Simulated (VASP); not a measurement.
A run of VASP 6.6.1 is set up as follows.

File INCAR:

```
SYSTEM = CuI
PREC = Accurate ; ENCUT = 520
EDIFF = 1E-6 ; ISMEAR = -1
SIGMA = 0.05 ; LREAL = .FALSE.
LASPH = .TRUE. ; NELM = 100
ALGO = Normal ; ISIF = 2
LWAVE = .FALSE. ; LCHARG = .FALSE.
LDIPOL = .TRUE. ; IDIPOL = 3
DIPOL = 0.5 0.5 0.255 ; GGA = PE
IVDW = 12 ; IBRION = 2
NSW = 60 ; EDIFFG = -0.01
```

KPOINTS

```
regular mesh
0
G
  4 6 1
  0 0 0
```

Contents of POSCAR:

```
CuI
1.0
    6.0540000000      0.0000000000      0.0000000000
    0.0000000000      4.2808244533      0.0000000000
    0.0000000000      0.0000000000     28.8424733599
Cu I
6 6
Selective dynamics
Direct
    0.0000000000      0.0000000000      0.0693421800  F F F
    0.5000000000      0.5000000000      0.1435526100  F F F
    0.0000000000      0.0000000000      0.2177630300  T T T
    0.5000000000      0.5000000000      0.2919734600  T T T
    0.0000000000      0.0000000000      0.3661838800  T T T
    0.5000000000      0.5000000000      0.4403943100  T T T
    0.7500000000      0.5000000000      0.0693421800  F F F
    0.2500000000      0.0000000000      0.1435526100  F F F
    0.7500000000      0.5000000000      0.2177630300  T T T
    0.2500000000      0.0000000000      0.2919734600  T T T
    0.7500000000      0.5000000000      0.3661838800  T T T
    0.2500000000      0.0000000000      0.4403943100  T T T
```

Potentials or basis: VASP PAW PBE potentials, release 64 (Cu, I).

Run with:

```console
$ cat potpaw_PBE.64/Cu/POTCAR potpaw_PBE.64/I/POTCAR > POTCAR
$ mpirun -np 8 vasp_std > vasp.out
```

Question: Estimate the band gap on the k mesh.

Answer: 1.29 eV, direct.

Question: Estimate the energy gained by relaxing.

Answer: 33.6 meV/atom.

The path:
```csv
step,energy change (eV),largest force (eV/Å),pressure (GPa)
1,0.0000,0.9266,-0.86
2,-0.0539,0.9264,-0.84
3,-0.1601,0.9258,-0.77
4,-0.1679,0.9241,-0.61
5,-0.1902,0.9248,-0.65
6,-0.2559,0.9252,-0.71
7,-0.3155,0.9257,-0.83
8,-0.3609,0.9263,-0.76
9,-0.3644,0.9264,-0.78
10,-0.3724,0.9264,-0.74
11,-0.3726,0.9264,-0.71
12,-0.3784,0.9263,-0.75
13,-0.3795,0.9263,-0.74
14,-0.3850,0.9261,-0.70
15,-0.3912,0.9255,-0.62
16,-0.3960,0.9252,-0.59
17,-0.3972,0.9249,-0.56
18,-0.3992,0.9248,-0.54
19,-0.3996,0.9246,-0.52
20,-0.4010,0.9246,-0.53
21,-0.4014,0.9246,-0.52
22,-0.4023,0.9241,-0.50
23,-0.4023,0.9242,-0.49
24,-0.4027,0.9237,-0.48
25,-0.4028,0.9238,-0.47
26,-0.4030,0.9238,-0.45
27,-0.4030,0.9237,-0.47
28,-0.4031,0.9239,-0.46
29,-0.4031,0.9239,-0.47
30,-0.4032,0.9238,-0.42
```

Caveat: spin-orbit coupling is left out, which moves the levels of the heavy elements. PBE gaps usually lie below the measured ones, often by a third to a half.

The PBE+D3(BJ) relaxation behind this (12 atoms in its input) took 53 min of wall time on 8 MPI ranks of Intel Xeon Platinum 8488C (Sapphire Rapids). The host was shared with other jobs.
